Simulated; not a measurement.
Crystal: SnS.

```
CELL_PARAMETERS angstrom
2.28523 -2.75952 0.00000
2.28523 2.75952 0.00000
0.00000 0.00000 3.61376
ATOMIC_POSITIONS crystal
Sn 0.00000 0.00000 0.00000
S 0.50000 0.50000 0.50000
```

The cell was built by a generator and needn't be a form met in nature.

| Property | Result |
| --- | --- |
| Program | unnamed code |
| Task | relaxation of cell and atoms |
| Functional | RPBE |
| Potentials or basis | built-in PAW |
| Cutoff | 420 eV (not typed: the program's choice for these potentials) |
| k mesh | 8 × 8 × 7 |
| Occupations | fermi-dirac, width 0.05 eV |
| Spin | no spin polarisation |

At the start: volume 22.79 Å³/atom.

Q: Where does the relaxation end?

A: It ends after 10 steps and the volume is 24.98 Å³/atom (+9.6 %); space group Cmmm (No. 65, to 0.05 Å).

Step by step:
| step | energy change (eV) | largest force (eV/Å) | volume (Å³) |
| --- | --- | --- | --- |
| 1 | 0.0000 | 0.0000 | 45.58 |
| 2 | -0.0112 | 0.0000 | 47.96 |
| 3 | -0.0122 | 0.0000 | 47.55 |
| 4 | -0.0127 | 0.0000 | 47.63 |
| 5 | -0.0198 | 0.0000 | 48.50 |
| 6 | -0.0219 | 0.0000 | 49.33 |
| 7 | -0.0222 | 0.0000 | 49.81 |
| 8 | -0.0222 | 0.0000 | 49.99 |
| 9 | -0.0222 | 0.0000 | 49.97 |
| 10 | -0.0234 | 0.0000 | 49.97 |

Final structure:
```
Sn S
1.0
     2.15138   -3.06491    0.00000
     2.15138    3.06491    0.00000
     0.00000    0.00000    3.78911
Sn S
1 1
Direct
  0.00000 0.00000 0.00000
  0.50000 0.50000 0.50000
```

Caveat: the plane-wave basis is chosen anew once the cell has moved, so the energies of steps on either side of that aren't comparable; the PAW data sets come from PBE, with cores solved anew for the run's functional, which leaves a small shift of forces and pressure.

Time and hardware: the RPBE cell relaxation behind this (2 atoms in its input) took 17 s of wall time on 2 threads of Arm Neoverse V2, with a peak memory of 0.36 GiB. Launch command: `dft run input.yaml --threads 2 --pin off --max-ram 5632MiB --backend cpu --events-out ev --progress --plain --runs-dir out`. The host was shared, and the program was a development build.
